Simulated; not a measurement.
Level of theory: DFT PBE, scalar-relativistic, plane waves, PAW. Each cell gets a short relaxation within its symmetry: 420 eV, a coarse mesh through Γ, smearing of 0.15 eV, at most 16 steps to 0.08 eV/Å and 0.8 GPa. Magnetic atoms start with parallel moments. Energies are free energies per atom, good to about 0.1 eV/atom between metallic cells, end volumes are rough, and groups of ends are read at 0.1 Å.

Two trial cells of Nb2MoN3, not yet relaxed:

A.

```
Nb Mo N
1.0
     3.24588    0.00000    0.00000
     0.00000    3.24588    0.00000
     0.00000    0.00000    7.12040
Nb Mo N
2 1 3
Direct
  0.00000 0.50000 0.73723
  0.50000 0.00000 0.26277
  0.00000 0.00000 0.00000
  0.50000 0.50000 0.00000
  0.00000 0.50000 0.37740
  0.50000 0.00000 0.62260
```

B.

```
Nb Mo N
1.0
     5.36218    0.00000    0.00000
    -2.68109    4.64378    0.00000
     0.00000    0.00000    3.09353
Nb Mo N
2 1 3
Cartesian
  0.0000 3.0959 1.5468
  2.6811 1.5479 1.5468
  0.0000 0.0000 1.5468
  -1.3405 2.3219 0.0000
  2.6811 0.0000 0.0000
  1.3405 2.3219 0.0000
```

Question: Does the order of the two change on relaxation?

Answer: As given, B is lower by 0.22 eV/atom. Relaxed, A is lower by 0.38 eV/atom, so the order turns round. A goes from P-4m2 at 12.5 Å³/atom to P-4m2 at 11.7 Å³/atom and gains 0.74 eV/atom. B goes from P6/mmm at 12.8 Å³/atom to P6/mmm at 12.0 Å³/atom and gains 0.14 eV/atom. The closest pair in A goes from Mo–N at 2.30 Å to Mo–N at 2.13 Å. The closest pair in B goes from Nb–N at 2.19 Å to Nb–N at 2.11 Å. At the end: counting N atoms around Mo and Nb (those within 1.25 times the shortest such distance or 1.15 times the sum of covalent radii, 1.27 where that leaves under three; the shortest distance is added where it exceeds 1.18 times the sum of covalent radii), A has Nb 5, Mo 4 and B has Nb 6, Mo 12 from 3.1 Å. The lowest end among all the guesses of this search lies 0.37 eV/atom under the better of the two.

The starting moments died out in these cells; another start or a finer mesh might hold them.

Cost: of two of the runs behind this (PBE cell relaxation; inputs of 6 atoms), the shorter took 23 s of wall time and the longer 71 s, on one thread of Intel Xeon Platinum 8488C (Sapphire Rapids). Launch command: `dft run input.yaml --threads 1 --pin off --max-ram 2560MiB --backend cpu --events-out ev --progress --plain --runs-dir out`. The hosts were shared, and the program was a development build.
